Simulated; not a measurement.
# ZrCl₄: reading a single point

```xyz
10
Lattice="6.2851 0.0000 0.0000 0.0000 7.3281 0.0000 -2.0102 0.0000 5.8216" Properties=species:S:1:pos:R:3 pbc="T T T"
Zr    2.6400    2.4723    1.4554
Zr    1.6349    4.8558    4.3662
Cl    1.7175    4.4431    0.0169
Cl    3.5624    4.4431    2.8939
Cl    2.5573    2.8851    5.8048
Cl    0.7124    2.8851    2.9277
Cl    1.4886    1.0076    0.1356
Cl    3.7914    1.0076    2.7752
Cl    2.7862    6.3205    5.6860
Cl    0.4835    6.3205    3.0465
```

Single point with r2SCAN, no spin polarisation. Cutoff 500 eV, PAW datasets, 5×4×5 Γ-centred k mesh, fermi-dirac filling (width 0.1 eV).

Task: Is the cell too large or too small?

Result: The pressure is 4.1 GPa (compression positive), so with the atoms held at these fractions the cell would first expand; the forces are large, so a full relaxation may end otherwise.

Task: What is the band gap?

Result: The gap is 4.15 eV, indirect (the least direct gap found is 4.18 eV).

Task: How is the charge shared?

Result: Bader charges in e: Zr +2.40, Cl -0.65 to -0.55. In the mean Zr gives up most and Cl takes most.

Task: What is the character of the valence top and the conduction bottom?

Result: Within 0.7 eV of the edges, the states project mainly on Cl p (97 %) below the gap and on Zr d (76 %) and Cl p (19 %) above it.

Task: What is the formation energy?

Result: -2.08 eV an atom against the elements' usual phases (free molecules for gases, crystals otherwise, with no correction for O₂ or N₂), so it is bound against them; other compounds may still compete. Relaxing would lower it.

Origin: a known structure type with other elements, at an estimated volume, so it need not be a known compound.

Run time: the run behind this (10 atoms in its input) took 2.1 min of wall time on one thread (processor not recorded). The program was a development build.
